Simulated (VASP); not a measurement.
## VASP 6.6.1 run: CsI

INCAR

```
LCHARG = .FALSE.
ISIF = 2
PREC = Accurate
ISYM = 3
GGA = PE
ISMEAR = -1
LASPH = .TRUE.
LWAVE = .FALSE.
LREAL = .FALSE.
NSW = 0
NELM = 120
ENCUT = 520
NBANDS = 9
IBRION = -1
SIGMA = 0.02
EDIFF = 1E-7
```

KPOINTS

```
KPOINTS created by Atomic Simulation Environment
0
Gamma
6 6 6
0 0 0
```

POSCAR

```
Cs I
 1.0000000000000000
     0.0000000000000000    3.8932108409122783    3.8932108409122783
     3.8932108409122783   -0.0000000000000000    3.8932108409122783
     3.8932108409122783    3.8932108409122783   -0.0000000000000000
 Cs  I
   1   1
Cartesian
  0.0000000000000000 -0.0000000000000000 -0.0000000000000000
  3.8932108409122783  3.8932108409122783  3.8932108409122783
```

The recommended PBE PAW datasets give the neutral cell 16 valence electrons.

Command

```
mpirun -np 1 vasp_std
```

How does this run end, and what does it give?

VASP stopped with an error.

OSZICAR

```
N       E                     dE             d eps       ncg     rms          rms(c)
DAV:   1     0.104675356223E+03    0.10468E+03   -0.59661E+03   288   0.141E+03
DAV:   2     0.146186670546E+01   -0.10321E+03   -0.10054E+03   533   0.200E+02
DAV:   3    -0.553973797978E+01   -0.70016E+01   -0.69970E+01   311   0.683E+01
DAV:   4    -0.564221403705E+01   -0.10248E+00   -0.10244E+00   311   0.103E+01
DAV:   5    -0.564396046264E+01   -0.17464E-02   -0.17461E-02   309   0.138E+00
```

Standard output (part)

```
POSCAR found type information on POSCAR CsI
 POSCAR found :  2 types and       2 ions
 LDA part: xc-table for (Slater+PW92), standard interpolation
 POSCAR, INCAR and KPOINTS ok, starting setup
 WAVECAR not read
 entering main loop
|                     _     ____    _    _    _____     _                     |
|                    | |   | |_) | | |  | | | |  __    | |                    |
|                    |_|   |  _ <  | |  | | | | |_ |   |_|                    |
|                     _    | |_) | | |__| | | |__| |    _                     |
|     internal error in CHECK_FULL_KPOINTS: KPOINTS_FULL not properly         |
|     initialised                                                             |
|     If you are not a developer, you should not encounter this problem.      |
|     Please submit a bug report.                                             |
```

Cost: the VASP run behind this (2 atoms in its input) lasted 7.1 s of wall time on one MPI rank of Intel Xeon Platinum 8488C. The host was shared, so the time is rough.
